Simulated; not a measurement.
## What DFT gives for ThOs$_{2}$

```xyz
6
Lattice="0.0000 3.9200 3.9200 3.9200 0.0000 3.9200 3.9200 3.9200 0.0000" Properties=species:S:1:pos:R:3 pbc="T T T"
Os    4.9000    4.9000    4.9000
Os    4.9000    2.9400    2.9400
Os    2.9400    2.9400    4.9000
Os    2.9400    4.9000    2.9400
Th    0.0000    0.0000    0.0000
Th    1.9600    1.9600    1.9600
```

Level: PBE, spin-orbit coupling; 420 eV; 8×8×8 Γ-centred mesh; gaussian occupations (width 0.2373 eV); the program, fixed geometry.

The state carries no moments; the state need not be the lowest.

(1) Is the cell too large or too small?

(2) How is the charge shared?

(3) What is the formation energy?

(4) Are the atoms at rest?

(5) Metal or insulator?

Origin: a known structure type with other elements, at an estimated volume, so it need not be a known compound. Caveats: wide smearing.

Answers

(1) The pressure is -7.9 GPa (compression positive), so with the atoms held at these fractions the cell would first shrink.

(2) Bader charges in e: Th +1.56, Os -0.78. In the mean Th gives up most and Os takes most.

(3) -0.26 eV an atom against the elements' usual phases (free molecules for gases, crystals otherwise, with no correction for O₂ or N₂), so it is bound against them; other compounds may still compete. Relaxing would lower it.

(4) The forces vanish by the symmetry of the sites.

(5) It is a metal on this mesh, though the bands barely overlap, with about 5.6 states/eV a cell as the mean within 0.25 eV of the Fermi level, mostly Os d (71 %) and Th d (14 %).

Timing: the run behind this (6 atoms in its input) took 2.7 min of wall time on 2 threads (processor not recorded). The program was a development build.
